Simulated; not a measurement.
# PbI2: a single-point run

The task is a single-point run on PbI2. The structure is shown as the input types it. The cell is built on a prototype (CdCl2 type) and needn't be the phase found in nature.

Computed with an electronic-structure code (density functional or hybrid calculation with the settings of its input, plane waves (as first typed), unless a step's input says otherwise).

3 further runs of the same task are left out: 1 for a known fault of the program, 2 that didn't finish.

### 1 The system as given

The structure is trigonal, space group R-3m (No. 166). Conventional cell: a = 4.563 Å, b = 4.563 Å, c = 21.244 Å, α = 90.00°, β = 90.00°, γ = 120.00°. Pb (site symmetry -3m) has 6 I at 3.24 Å as nearest neighbours. I (site symmetry 3m) is surrounded by 3 Pb at 3.24 Å.

Structure file:

```xyz
3
Lattice="2.2817 1.3173 7.0813 -2.2817 1.3173 7.0813 0.0000 -2.6346 7.0813" Properties=species:S:1:pos:R:3 pbc="T T T"
Pb    0.0000    0.0000    0.0000
I     0.0000    0.0000    5.2027
I     0.0000    0.0000   16.0410
```

### 2 Input and run

input.yaml reads:

```yaml
crystal:
  lattice:
    - [2.2816538939, 1.3173134899, 7.0812613094]
    - [-2.2816538939, 1.3173134899, 7.0812613094]
    - [0.0, -2.6346269797, 7.0812613094]
  atoms:
    - { symbol: Pb, position: [0.0, 0.0, 0.0] }
    - { symbol: I, position: [0.2449062256, 0.2449062256, 0.2449062256] }
    - { symbol: I, position: [0.7550937744, 0.7550937744, 0.7550937744] }
kpoints:
  mp_grid: { grid: [2, 4, 6] }
hamiltonian:
  xc: r2scan
scf:
  occupations: { method: fixed }
  n_extra_bands: 4
output:
  forces: true
  stress: true
  eigenvalues: true
```

The run is started by

```
$ dft run input.yaml --threads 4 --pin off --max-ram 3686MiB --backend cpu --events-out ev --progress --plain --runs-dir out
```

Q: Will this input give a usable result? If not, why, and what should change?

The program finished normally, with warnings (symmetry narrowed by mesh). Its log warns: «crystal.symmetry: narrowed to the stabiliser of the k-point mesh — unitary ops 12 → 2; excluded 10 operations that carry a point of the 2×4×6 mesh (shift [0, 0 ...»

In the input, kpoints.mp_grid.grid is [2, 4, 6]. The mesh doesn't respect the lattice's symmetry: fewer operations survive, and spurious anisotropy appears.

Run again and compare: set kpoints.mp_grid.grid to [4, 4, 4].

Run times: of two timed runs behind this (inputs of 3 atoms), the shorter took 2.8 s of wall time and the longer 4.6 s, on 4 threads of Arm Neoverse V1. Among them: r2SCAN single point, 2.8 s. The hosts were shared, so the times are rough. The program was a development build.
